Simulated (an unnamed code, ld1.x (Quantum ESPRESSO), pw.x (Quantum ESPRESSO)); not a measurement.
**Equation-of-state test of one TM potential (rhodium)**

```
Element                 : rhodium
Generator               : ld1.x (Quantum ESPRESSO) 7.5
Type                    : norm-conserving Troullier–Martins (Kleinman–Bylander form)
Functional              : PBE
Relativity              : scalar-relativistic
Frozen core             : [Kr]
Valence charge          : 9
Reference configuration : 4d8 5s1 5p0
Partial waves           : 5s (bound): rc 2.45 bohr; 4d (bound): rc 2.00 bohr; 5p (bound, empty): rc 3.10 bohr
Local potential         : the p channel
Core correction         : none
```

Crystal test: bcc Rh in pw.x 7.5, no spin, 15³ k-points, Fermi–Dirac smearing 0.01 Ry, cutoffs 75/300 Ry. The reference is all-electron LAPW (unnamed code) with the same functional, mesh and smearing; V0 and B0 come from Birch–Murnaghan fits to the pressures at five volumes. Errors are pseudo minus all-electron; Δ is the rms difference of the E(V) curves that follow from these fits, minima aligned, over ±6 % about the mean V0. Mesh and smearing are coarse, so the numbers serve the comparison and aren't converged zero-temperature values; the lattice is a test structure that the element need not adopt.

```json
{"V (Å³/atom)": "13.809", "P all-electron (GPa)": "13.17", "P pseudo (GPa)": "51.01"}
{"V (Å³/atom)": "14.173", "P all-electron (GPa)": "5.98", "P pseudo (GPa)": "39.67"}
{"V (Å³/atom)": "14.536", "P all-electron (GPa)": "-0.18", "P pseudo (GPa)": "29.89"}
{"V (Å³/atom)": "14.899", "P all-electron (GPa)": "-5.45", "P pseudo (GPa)": "21.43"}
{"V (Å³/atom)": "15.263", "P all-electron (GPa)": "-9.97", "P pseudo (GPa)": "14.14"}
```

All-electron: a0 = 3.074 Å (V0 = 14.52 Å³/atom), B0 = 228.7 GPa.

Pseudopotential: mean pressure error (GPa): +30.52. The pressure does not cross zero within the volumes sampled, so no fit is given. The largest radius (3.10 bohr) exceeds half the bond length (2.52 bohr), so the spheres overlap, which is one possible source of error among others. This is a poor potential for the solid. Atomic configuration tests: 1 of 7 tests not solved or not reliable.

**Question.** At the middle volume, how do free energy and pressure move when the wave cutoff is lowered (ecutrho kept at four times it)?

**Answer.**

```csv
cutoff (Ry),shift of F (meV/atom),shift of P (GPa)
34,+2887.6,-159.15
45,+173.2,-16.96
60,+5.5,+0.29
```

The run at the middle volume (120 k-points, 7 iterations) took about 16 s on one core of a shared host (Neoverse-V1, 32 threads, 247 GiB, load 17).
